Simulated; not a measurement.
**Al4Ni3Pd: stable or not**

It was reached by relaxing an invented guess, and it needn't be the stable form of this composition.

These are results of DFT PBE, scalar-relativistic, plane waves, PAW, not measurements. The final run on the 8-atom cell used 420 eV, a Γ-centred 6×6×12 mesh, 0.10 eV smearing and no spin polarisation.

```
Al Ni Pd
1.0
     5.88465    0.00000    0.00000
     0.00000    5.88465    0.00000
     0.00000    0.00000    2.94624
Al Ni Pd
4 3 1
Cartesian
  1.5259 4.3588 0.0000
  1.5259 1.5259 0.0000
  4.3588 4.3588 0.0000
  4.3588 1.5259 0.0000
  2.9423 0.0000 1.4731
  2.9423 2.9423 1.4731
  0.0000 2.9423 1.4731
  0.0000 0.0000 1.4731
```

The zero of energy is the elements' standard structures at the same level; no fitted shifts are applied.

Question: These tests were run: energy against the elements; phonons on a 1×1×4 q mesh; elastic tensor. What do they show?

Answer:

```
                       test                         result
energy against the elements                  −0.69 eV/atom
  phonons on a 1×1×4 q mesh  no imaginary mode on the mesh
             elastic tensor        least eigenvalue 53 GPa
```

It fails none of these tests. Whether a mixture of other phases lies lower isn't tested here.

Trial moments died out on the coarse mesh, so the last step has no spin; another magnetic start might hold. The run for the phonons used a 6×6×12 k mesh and Fermi–Dirac smearing of 0.15 eV. The run for the elastic tensor used a 6×6×12 k mesh and Fermi–Dirac smearing of 0.15 eV.

Wall time of the runs, where recorded: PBE single point (2 runs, 8 atoms), 1.9 to 9.4 s each; PBE cell relaxation (8 atoms), 23 s; PBE elastic-constant run (8 atoms), 5.3 min; PBE phonon run, 11 min. They ran on 4 threads of Arm Neoverse V1. Launch command: `dft run input.yaml --threads 4 --pin off --max-ram 8192MiB --backend cpu --events-out ev --progress --plain --runs-dir out`. Each time covers all that its run computed. The hosts were shared with other jobs. The program was a development build.
